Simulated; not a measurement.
input.yaml

```yaml
crystal:
  lattice:
    - [-1.5733563345, 1.5733563345, 1.5733563345]
    - [1.5733563345, -1.5733563345, 1.5733563345]
    - [1.5733563345, 1.5733563345, -1.5733563345]
  atoms:
    - { symbol: Ti, position: [0.0, 0.0, 0.0] }
hamiltonian:
  xc: blyp
  pseudopotentials:
    kind: paw
    paw:
      Ti: "pseudopotentials/Ti.paw"
basis:
  ecutwfc: 420
  fft_grid_basis: typed
kpoints:
  mp_grid: { grid: [15, 15, 15], shift: [0, 0, 0] }
magnetization:
  spin_polarized: false
scf:
  occupations: { method: fermi_dirac, width: 0.1 }
  lower_state_search: "off"
output:
  stress: true
  write_density: true
  write_potential: true
  elf: true
  volumetric_format: npy
```

and its output:

```
Engine: dft, aarch64-unknown-linux-gnu
Pseudopotentials: kind: paw
Pseudopotential: Ti, paw, valence charge 12, recommended cutoff 420 eV (normal) 
Functional definition: BLYP
  parameter beta = 0.0042
  parameter a = 0.04918
  parameter b = 0.132
  parameter c = 0.2533
  parameter d = 0.349
  exchange = b88_x(beta = beta)
  correlation = lyp_c(a = a, b = b, c = c, d = d)
Crystal: 1 atoms, lattice volume = 15.579 Å³
Basis set: ecut = 420 eV, 321 PW (Γ), exchange–correlation on 40×40×40 points (8 copies of the dense FFT grid, shifted against one another)
Bands: 10, of which v1, the nominal top of the filled ones, is band 6 counted from 1 (5 counted from 0)
Symmetry: 48 space group operations
Space group: Im-3m (ITA 229), of the structure as read, at distance tolerance 2.5e-5 Å
k-points: 120 of 3375
Non-local potential: Ti, projectors of the file, l = 0: 3, l = 1: 2, l = 2: 3, l = 3: 1
PAW form: soft (Blöchl's): semilocal exchange-correlation on the pseudo side does not see the compensation charge
PAW frozen core: Ti, regenerated for the run's functional, and the local potential with it (the file was generated under x = pbe(κ = 0.804, μ = 0.2195149727645171), c = pbe(β = 0.06672455060314922))
PAW one-centre angular grid: Ti, 590 points (default); XC on 64 Gauss nodes
Initial density: superposition of atomic densities (neutral atoms: chi_scale 0, normalization atom), corrected by the library's trained network
Initial wavefunctions: pseudopotential atomic-orbital guess
Functional: x = b88, c = lyp
SCF iter   1: F=—  HF=-2505.743465 eV  |F-HF|=—  |Δ(HF+E_count)|=         —  Δρ=1.60e-2  dr2=4.30e-2  ethr=1.77e-3  ⟨swp⟩=4.7  Hψ=6421  notcnv=0
SCF iter   2: F=—  HF=-2505.731592 eV  |F-HF|=—  |Δ(HF+E_count)|=   1.19e-2  Δρ=5.52e-3  dr2=2.47e-3  ethr=3.59e-4  ⟨swp⟩=3.0  Hψ=3171  notcnv=0
SCF iter   3: F=—  HF=-2505.730683 eV  |F-HF|=—  |Δ(HF+E_count)|=   9.09e-4  Δρ=1.75e-3  dr2=2.50e-4  ethr=2.06e-5  ⟨swp⟩=2.0  Hψ=2184  notcnv=0
SCF iter   4: F=—  HF=-2505.730755 eV  |F-HF|=—  |Δ(HF+E_count)|=   7.22e-5  Δρ=1.94e-4  dr2=3.14e-6  ethr=2.09e-6  ⟨swp⟩=2.4  Hψ=1599  notcnv=0
SCF iter   5: F=—  HF=-2505.730759 eV  |F-HF|=—  |Δ(HF+E_count)|=   3.90e-6  Δρ=1.59e-5  dr2=1.93e-8  ethr=2.62e-8  ⟨swp⟩=2.2  Hψ=1624  notcnv=0
SCF iter   6: F=-2505.730759 eV  HF=-2505.730759 eV  |F-HF|=2.28e-10  |Δ(HF+E_count)|=   2.91e-8  Δρ=1.00e-6  dr2=4.63e-11  ethr=1.61e-10  ⟨swp⟩=3.9  Hψ=5488  notcnv=0
SCF 1 converged in 6 iterations: F = -2505.730759 eV  dr2 = 4.63e-11
SCF converged after 6 iterations
Free energy (F): -2505.730759 eV
Harris-Foulkes:  -2505.730759 eV  (|F-HF|=2.28e-10)
Internal energy: -2505.664877 eV  (E = F + TS)
E sigma→0 (E₀):  -2505.697818 eV
Entropy (-TS):   -0.065882 eV (-65.882 meV/atom)
Fermi energy:    15.370106 eV
--- Per-component energies (eV) ---
  E_band       = -127.868650
  E_kinetic    = 276.400880
  E_local      = -756.930625  (includes V_loc(G=0)·N_el)
  E_nonlocal   = 9.281408
  E_hartree    = 317.977821
  E_xc         = -96.408553
  E_vxc        = -120.696874  (∫ρ·V_xc dr)
  E_paw        = -1056.953317  (= ΣΔE_a)
  E_vpaw       = -171.879279  (= ΣTr[D̂ρ^β])
  E_aug_tail   = 0.000106  (compensation charges beyond the density's cutoff)
  E_ewald      = -1199.049530
  E_core_change = 0.016934  (= ΣΔE_core)
  E_smearing   = -0.065882  (= −TS)
  E_closure    = 0.000000  (closes the sum)
  Σ components = -2505.730759   (vs F -2505.730759, Δ=0.00e0)
--- Stress (GPa, compression-positive) ---
       15.796603       0.000000      -0.000000
       -0.000000      15.796603       0.000000
        0.000000      -0.000000      15.796603
  P = ⅓ Tr σ = 15.7966 GPa (157.966 kbar)
--- Band table (eV; the first three rows and the last of 120) ---
  k-point 0: bands = ["-40.8305", "-16.6362", "-16.6362", "-16.6362", "9.4076", "16.3823", "16.3823", "16.3823", "18.3779", "18.3779"]
  k-point 1: bands = ["-40.8217", "-16.6798", "-16.6493", "-16.6366", "9.5761", "16.3024", "16.3613", "16.5099", "18.2827", "18.3828"]
  k-point 2: bands = ["-40.7967", "-16.8017", "-16.6860", "-16.6376", "10.0607", "16.0836", "16.2592", "16.8819", "18.0952", "18.4020"]
  k-point 119: bands = ["-40.4848", "-17.2829", "-17.2745", "-17.2745", "12.9196", "12.9238", "19.5928", "19.5928", "19.7134", "24.5113"]
```

Launched by

```sh
dft run input.yaml --threads 2 --pin off --max-ram 5120MiB --backend cpu --events-out ev --progress --plain --runs-dir out
```

On 2 threads of Arm Neoverse V1 (shared host) this took about 0.97 s of wall time and 1.8 s of CPU time.
